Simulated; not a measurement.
## Slab of bcc Si (211), 6 layers

The slab is cut from the bcc crystal, which needn't be the stable phase, as relaxed on PAW files (14.66 Å³/atom), with 16 Å of vacuum and a dipole correction:

```xyz
6
Lattice="2.6702 0.0000 0.0000 0.0000 4.3604 0.0000 0.0000 0.0000 22.2937" Properties=species:S:1:pos:R:3 pbc="T T T"
Si    0.8901    1.0901    8.0000
Si    2.6702    3.2703    9.2587
Si    1.7801    1.0901   10.5175
Si    0.8901    3.2703   11.7762
Si    2.6702    1.0901   13.0350
Si    1.7801    3.2703   14.2937
```

All numbers are PBE results (scalar-relativistic) from the program, with a Γ-centred 15×10×1 k mesh, Fermi–Dirac smearing of 0.1 eV, no spin polarisation. Methods: LAPW: all electrons, basis error target 1 meV/atom; PAW: frozen-core files, cutoff 420 eV.

The bulk energy comes from a cell in the slab's orientation on a 15×10×6 mesh. The surface energy is (E(slab) − N·E(bulk))/2A at zero smearing, the mean of both faces; thin slabs carry quantum-size effects.

Real surfaces of this kind reconstruct, which a 1×1 cell forbids.

As cut, the LAPW slab lies 1.035 eV above 6 atoms of bulk. What surface energy is that?

Over two faces of 11.64 Å² it is 44.5 meV/Å², and times 16.02 J/m² per eV/Å² that gives γ = 0.712 J/m².

```csv
method,γ as cut (J/m²),γ relaxed (J/m²),Φ as cut (eV),Φ relaxed (eV)
LAPW,0.712,0.030,4.53,4.60
PAW,0.713,0.032,4.53,4.60
```

How do the spacings between the planes relax?

From the bottom face up: d12 -8.5 % of 1.259 Å, d23 +18.2 % of 1.259 Å, d34 -2.2 % of 1.259 Å, d45 +18.2 % of 1.259 Å, d56 -8.5 % of 1.259 Å.

Timing: 6 timed runs behind this (inputs of 6 atoms) took 14 s to 3.2 min of wall time each (median 66 s), on 2 threads of Arm Neoverse V1. Launch command: `dft run input.yaml --threads 2 --pin off --max-ram 4096MiB --backend cpu --events-out ev --progress --plain --runs-dir out`. The hosts were shared, so the times are rough. The program was a development build.
